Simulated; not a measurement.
Lattice vibrations of CdO at Γ

Method: DFT PBE, scalar-relativistic, plane waves, PAW. Settings: 420 eV plane-wave cutoff, Γ-centred 20×20×20 mesh, Fermi-Dirac smearing of 0.15 eV. No spin polarisation. Phonons by linear response, acoustic sum rule imposed.

Relaxed structure:
```
Cd O
1.0
     0.00000    2.38427    2.38427
     2.38427    0.00000    2.38427
     2.38427    2.38427    0.00000
Cd O
1 1
Direct
  0.50000 0.50000 0.50000
  0.00000 0.00000 0.00000
```

The cell has the rock salt type, in a space group that the Crystallography Open Database lists for this formula; it was reached from a generator's guess. In a metal, frequencies depend on the k mesh and the smearing, soft modes most. A semilocal functional can close a gap that the real compound has.

Question: Is this structure stable against zone-centre distortions?

Answer: Yes, at Γ: no optical mode is imaginary. Strains and other wave vectors aren't tested by this run.

Question: List the optical modes at Γ (i marks imaginary ones).

Answer:
| frequency (meV) | degeneracy |
| --- | --- |
| 28.2 | 3 |

Time and hardware: the PBE phonon run behind this took 86 s (wall time) on one thread of Arm Neoverse V1, with a peak memory of 0.96 GiB. Command: `dft run input.yaml --threads 1 --pin off --max-ram 2048MiB --backend cpu --events-out ev --progress --plain --runs-dir out`. The host was shared, and the program was a development build.
